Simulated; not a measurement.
Stability checks on a candidate for Al₆CoRu₅

It was reached by relaxing an invented guess, and it needn't be the stable form of this composition.

Computed with an electronic-structure code, DFT PBE, scalar-relativistic, plane waves, PAW. Plane waves to 420 eV, a 12×12×2 mesh through Γ for the 12-atom cell and 0.10 eV Gaussian smearing; no spin polarisation.

```cif
data_structure
_symmetry_space_group_name_H-M 'P4/mmm'
_symmetry_Int_Tables_number 123
_cell_length_a 2.9849
_cell_length_b 2.9849
_cell_length_c 17.8633
_cell_angle_alpha 90.000
_cell_angle_beta 90.000
_cell_angle_gamma 90.000
_cell_volume 159.15
loop_
_atom_site_label
_atom_site_type_symbol
_atom_site_symmetry_multiplicity
_atom_site_Wyckoff_symbol
_atom_site_fract_x
_atom_site_fract_y
_atom_site_fract_z
_atom_site_occupancy
Al1 Al 2 g 0.00000 0.00000 0.92091 1
Al2 Al 2 g 0.00000 0.00000 0.24661 1
Al3 Al 2 g 0.00000 0.00000 0.41534 1
Co1 Co 1 c 0.50000 0.50000 0.00000 1
Ru1 Ru 2 h 0.50000 0.50000 0.16133 1
Ru2 Ru 2 h 0.50000 0.50000 0.33112 1
Ru3 Ru 1 d 0.50000 0.50000 0.50000 1
```

Energies over the elements count from the elements' standard structures at the same level, with no fitted energy shifts.

**Question.** These tests were run: energy against the elements; random kick, then relaxation without symmetry; phonons at Γ. What do they show?

**Answer.**

| test | result |
| --- | --- |
| energy against the elements | −0.63 eV/atom |
| random kick, then relaxation without symmetry | returns |
| phonons at Γ | lowest optical mode 71 cm⁻¹ |

It fails none of these tests. Whether a mixture of other phases lies lower isn't tested here. Phonons away from Γ weren't computed.

Trial moments died out on the coarse mesh, so the last step has no spin; another magnetic start might hold. The kick test ran on a coarse mesh. The run for the phonons used a 12×12×2 k mesh and Fermi–Dirac smearing of 0.15 eV.

Wall-clock times, where recorded: PBE single point (12 atoms), 13 s; PBE cell relaxation (2 runs, 12 atoms), 41 to 48 s each; PBE phonon run, 11 min. They ran on 4 threads of Arm Neoverse V1. Launch command: `dft run input.yaml --threads 4 --pin off --max-ram 8192MiB --backend cpu --events-out ev --progress --plain --runs-dir out`. Each time covers all that its run computed. The hosts were shared, and the program was a development build.
